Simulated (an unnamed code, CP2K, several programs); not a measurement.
Energy against volume for Cs₃Sb (BiF3 type), at fixed shape and fractional coordinates, computed by several methods (PBE and r2SCAN, where shown, with plane waves in the unnamed code); the cell shown is that of r2SCAN. Space group Fm-3m (No. 225), cubic; conventional cell a = 9.215 Å, 48.90 Å³ an atom. Cs has 4 Cs at 3.99 Å and 4 Sb at 3.99 Å; Cs has 8 Cs at 3.99 Å; Sb has 8 Cs at 3.99 Å. The cell comes from a prototype generator: it can be a known phase or a hypothetical one. Spin polarisation is off. Energies count from each curve's lowest point; fits are third-order Birch-Murnaghan.

```xyz
4
Lattice="0.0000 4.6073 4.6073 4.6073 0.0000 4.6073 4.6073 4.6073 0.0000" Properties=species:S:1:pos:R:3 pbc="T T T"
Cs    2.3036    2.3036    2.3036
Cs    6.9109    6.9109    6.9109
Cs    4.6073    4.6073    4.6073
Sb    0.0000    0.0000    0.0000
```

PBE, on the shape of its own relaxed cell:
```csv
V (Å³/atom),E (meV/atom)
47.771,6.42
49.295,1.57
50.820,0.00
52.344,1.20
53.869,4.74
```
V₀ = 50.88 Å³ an atom and B₀ = 10 GPa.

PBE/DZVP (CP2K), on the shape of the cell shown:

| V (Å³/atom) | E (meV/atom) |
| --- | --- |
| 43.032 | 66.03 |
| 45.966 | 26.49 |
| 48.900 | 6.32 |
| 51.834 | 0.00 |
| 54.768 | 3.75 |

V₀ = 52.05 Å³ an atom and B₀ = 9 GPa.

light PBE (260 eV, its own mesh), on the shape of the cell shown:
```csv
V (Å³/atom),E (meV/atom)
44.988,35.49
46.944,17.03
48.900,0.00
50.856,9.29
52.812,1.60
54.768,17.74
```
The points scatter about a smooth fit, as a low cutoff and a light mesh can make them, so no fit is quoted.

PBE/SZV (CP2K), on the shape of the cell shown:

| V (Å³/atom) | E (meV/atom) |
| --- | --- |
| 43.032 | 510.84 |
| 45.966 | 333.31 |
| 48.900 | 194.41 |
| 51.834 | 85.48 |
| 54.768 | 0.00 |

This method gives a far smaller gap than DFT in a full basis, or none.
The lowest point is an end point, so the minimum isn't bracketed.

Problem. r2SCAN, on the shape of its own relaxed cell, gives
```
V (Å³/atom)  E (meV/atom)
     45.966          7.70
     47.433          1.91
     48.900          0.00
     50.367          1.35
     51.834          5.46
```
What equilibrium volume and bulk modulus follow?

Solution. V₀ = 48.98 Å³ an atom and B₀ = 12 GPa.

No spin-orbit coupling is included; it can move band edges with weight on the heavy atoms by tenths of an eV.

Wall time of the runs with 4 atoms in the input, where recorded: PBE single point in the unnamed code (11 runs), 0.62 to 2 s each; r2SCAN single point in the unnamed code (5 runs), 4.1 to 4.8 s each. They ran on 2 threads of Arm Neoverse V1. Each time covers all that its run computed. The hosts were shared, and the unnamed code was a development build.
